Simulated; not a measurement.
## Structure optimisation: gold, A15

Level of theory: DFT, LDA (PW92), plane waves (420 eV) with PAW, scalar-relativistic. (PAW data from PBE, frozen cores regenerated.)

k-point mesh 5×5×5, Fermi-Dirac smearing 0.1 eV, no spin polarisation. Cell and atoms relax.

Starting structure:

```
Au
1.0
     5.13826    0.00000    0.00000
     0.00000    5.13826    0.00000
     0.00000    0.00000    5.13826
Au
8
Direct
  0.00000 0.00000 0.00000
  0.50000 0.50000 0.50000
  0.25000 0.00000 0.50000
  0.75000 0.00000 0.50000
  0.50000 0.25000 0.00000
  0.50000 0.75000 0.00000
  0.00000 0.50000 0.25000
  0.00000 0.50000 0.75000
```

Q: What cell does the relaxation end in?

A: Pm-3n with a = 5.154 Å; 17.11 Å³ per atom against 16.96 at the start (0.9 %).

Q: How much energy does the relaxation gain?

A: 0.8 meV per atom.

Time and hardware: the run behind this (8 atoms in its input) took 23 s (wall time) on 2 threads (processor not recorded). The program was a development build.
